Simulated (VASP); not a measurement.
## Ga: electric field gradients with PBE

Crystal: Ga.

```xyz
1
Lattice="-1.7139 1.7139 1.6373 1.7139 -1.7139 1.6373 1.7139 1.7139 -1.6373" Properties=species:S:1:pos:R:3 pbc="T T T"
Ga    0.0000    0.0000    0.0000
```

This isn't the form of Ga at room conditions, which is orthorhombic.

The cell isn't the ideal one: z stretched by -3 % at fixed volume, crystal datasets.

* Program: VASP 6.6.1
* Task: electric field gradients
* Functional: PBE
* Potentials or basis: VASP PAW PBE potentials, release 64 (Ga_d)
* Cutoff: 520 eV
* k mesh: 17 × 17 × 17
* Occupations: fermi-dirac, width 0.03 eV
* Spin: no spin polarisation
* Dipole correction: no
* Further INCAR settings: ALGO = Normal; EDIFF = 1e-08; NBANDS = 12

```
Pressure               : 0.0 GPa
Band gap on the k mesh : none (metal or under the smearing width)
```

Stress tensor (GPa, compression positive):
```
-0.11  0.00  0.00
 0.00 -0.11  0.00
 0.00  0.00  0.28
```

Levels at points of the mesh, in eV from the Fermi level:
| k point | band 2 | band 3 | band 4 | band 5 | band 6 | band 7 | band 8 | band 9 | band 10 | band 11 |
| --- | --- | --- | --- | --- | --- | --- | --- | --- | --- | --- |
| (0.00, 0.00, 0.00) | -14.90 | -14.90 | -14.75 | -14.72 | -10.89 | 12.16 | 12.16 | 12.61 | 16.23 | 17.39 |

Electric field gradients, principal values (V/Å²):
```
atom    Vxx    Vyy     Vzz
1 Ga  0.379  0.381  -0.760
```

Wall time 25 s on 1 thread of Intel(R) Xeon(R) 6975P-C (Granite Rapids) (shared host), peak memory 0.21 GiB.
